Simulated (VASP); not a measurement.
# Pb: restarted molecular dynamics, 2 variants

Pb, Im-3m (no. 229), 12 atoms in the cell. PBE, molecular dynamics; PAW potentials Pb (PBE set).

| Restart from | Temperature at the end (K) | The same without a restart (K) | Potential energy at the end (eV/atom) | The same without a restart (eV/atom) | Electronic steps in the first step after the restart | Time (s) |
|---|---|---|---|---|---|---|
| CONTCAR with velocities, WAVECAR read | 607.0 | 607.0 | -3.56976 | -3.56976 | 4 | 326 |
| CONTCAR with velocities, no WAVECAR | 607.0 | 607.0 | -3.56976 | -3.56976 | 14 | 305 |

Limits: 240 fs of 12 atoms are too short for converged averages.

## Input of the first row

INCAR.step1:
```
SYSTEM = Pb
ALGO = Fast
ANDERSEN_PROB = 0.0
EDIFF = 1E-6
ENCUT = 200
GGA = PE
IBRION = 0
ISIF = 2
ISMEAR = -1
ISYM = 0
KPAR = 2
LASPH = .TRUE.
LCHARG = .FALSE.
LREAL = Auto
LWAVE = .TRUE.
MDALGO = 1
NELM = 60
NELMIN = 4
NSW = 30
POTIM = 4.0
PREC = Normal
RANDOM_SEED = 998621 0 0
SIGMA = 0.05
TEBEG = 1000
```

INCAR.step2, as INCAR.step1 but for:
```
- LWAVE = .TRUE.
+ LWAVE = .FALSE.
```

KPOINTS:
```
k-points
0
Monkhorst-Pack
  2 2 2
```

POSCAR.step1:
```
Pb
1.0
   -3.9593191334      3.9593191334      3.9593191334
    3.9593191334     -3.9593191334      3.9593191334
    5.9389787001      5.9389787001     -5.9389787001
Pb
12
Direct
    0.0000000000      0.0000000000      0.0000000000
    0.0000000000      0.0000000000      0.3333333333
    0.0000000000      0.0000000000      0.6666666667
    0.0000000000      0.5000000000      0.0000000000
    0.0000000000      0.5000000000      0.3333333333
    0.0000000000      0.5000000000      0.6666666667
    0.5000000000      0.0000000000      0.0000000000
    0.5000000000      0.0000000000      0.3333333333
    0.5000000000      0.0000000000      0.6666666667
    0.5000000000      0.5000000000      0.0000000000
    0.5000000000      0.5000000000      0.3333333333
    0.5000000000      0.5000000000      0.6666666667
```

Commands (each step's output is kept before the next begins):
```
cat potpaw_PBE.64/Pb/POTCAR > POTCAR
cp INCAR.step1 INCAR
cp POSCAR.step1 POSCAR
mpirun -np 2 vasp_std > vasp.out
cp CONTCAR POSCAR
cp INCAR.step2 INCAR
mpirun -np 2 vasp_std > vasp.out
```

Changes of the last row against the first:
```
(step 1)
- LWAVE = True
+ LWAVE = False
```

VASP 6.6.1 took 326 s on 2 cores (AMD EPYC 7R43 (Zen 3)), a shared host.
